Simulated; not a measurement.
NaNbSe₂: reading a single point

```xyz
8
Lattice="1.6542 2.8651 0.0000 -1.6542 2.8651 0.0000 0.0000 0.0000 16.0424" Properties=species:S:1:pos:R:3 pbc="T T T"
Se   -0.0002    1.9102    2.4545
Se   -0.0002    3.8201   10.4757
Se   -0.0002    1.9102    5.5667
Se    0.0000    3.8204   13.5880
Na    0.0000    0.0000    0.0000
Na    0.0000    0.0000    8.0212
Nb    0.0000    0.0000    4.0106
Nb    0.0000    0.0000   12.0318
```

The numbers come from plane-wave PAW DFT: PBE, no spin polarisation, 420 eV, 9×9×2 Γ-centred k points, gaussian occupations (width 0.0568 eV). Nothing was relaxed.

Q: What is the band gap?

A: The gap is 0.15 eV, indirect (the least direct gap found is 0.87 eV).

Q: What does the stress say?

A: The pressure is 19.1 GPa (compression positive), so with the atoms held at these fractions the cell would first expand; the forces are large, so a full relaxation may end otherwise. The principal stresses 15.1, 21.0, 21.0 GPa differ, so its shape would change too.

Q: How is the charge shared?

A: Bader charges in e: Na +0.79, Nb +1.21, Se -1.00. In the mean Nb gives up most and Se takes most.

Q: What do density and ELF say about some of the short contacts?

A: Se–Nb at 2.46 Å: least valence density 0.56 e/Å³ and ELF 0.43 there. Na–Se at 3.11 Å: least valence density 0.07 e/Å³ and ELF 0.04 there, a closed-shell (ionic or weak) contact. Na–Na at 3.31 Å: least valence density 0.03 e/Å³ and ELF 0.06 there, so no covalent bond. Both are smooth PAW fields, read partly inside the augmentation spheres.

Q: Which orbitals make up the band edges?

A: Within 0.7 eV of the edges, the states project mainly on Nb d (73 %) and Se p (19 %) below the gap and on Na s (40 %), Nb d (33 %) and Se p (13 %) above it.

Origin: a known structure type with other elements, at an estimated volume, so it need not be a known compound. Caveats: atoms or cell far from equilibrium.

Run time: the run behind this (8 atoms in its input) needed 87 s of wall time on one thread (processor not recorded). The program was a development build.
